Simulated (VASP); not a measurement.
## CdO: single point with HSE06

CdO:

```
Cd O
1.0
     3.60113    0.00000    0.00000
    -1.80056    3.11867    0.00000
     0.00000    0.00000    5.58685
Cd O
2 2
Direct
  0.33333 0.66667 0.99387
  0.66667 0.33333 0.49387
  0.33333 0.66667 0.38613
  0.66667 0.33333 0.88613
```

Measurements of this composition are mostly on another form, of space group No. 225.

| Quantity | Value |
| --- | --- |
| Program | VASP 6.6.1 |
| Task | single point |
| Functional | HSE06 |
| Potentials or basis | VASP PAW PBE potentials, release 64 (Cd, O) |
| Cutoff | 520 eV |
| k mesh | 6 × 6 × 4 |
| Occupations | fermi-dirac, width 0.05 eV |
| Spin | no spin polarisation |
| Grid for exact exchange (PRECFOCK) | Fast |
| Screening parameter | 0.2 1/A |
| Further INCAR settings | ALGO = Normal; EDIFF = 1e-06; NBANDS = 26 |

The pressure is 6.0 GPa, the largest force is 0.016 eV/Å and the band gap on the k mesh is 1.12 eV, direct.

Forces on the atoms (eV/Å):
```
Cd   0.000  0.000 -0.016
Cd   0.000  0.000 -0.016
O    0.000  0.000  0.016
O    0.000  0.000  0.016
```

Stress tensor (GPa, compression positive):
```
6.12 0.00 0.00
0.00 6.12 0.00
0.00 0.00 5.75
```

Levels at points of the mesh, in eV from the valence-band top:
```
           k point  band 16  band 17  band 18  band 19  band 20  band 21
(0.00, 0.00, 0.00)    -0.19     0.00     0.00     1.12     5.76     8.59
(0.50, 0.00, 0.00)    -2.16    -1.14    -0.91     6.13     7.31     8.78
(0.00, 0.00, 0.50)    -0.37    -0.37    -0.37     3.75     3.75    10.93
(0.50, 0.00, 0.50)    -1.50    -1.18    -1.18     6.44     6.44     8.68
```

Run time: 45 min on 1 thread of AMD EPYC 9R45 (Zen 5), on a shared host, peak memory 0.28 GiB.

Caveat: the PAW data sets were made with another functional, which shifts forces and pressure a little.
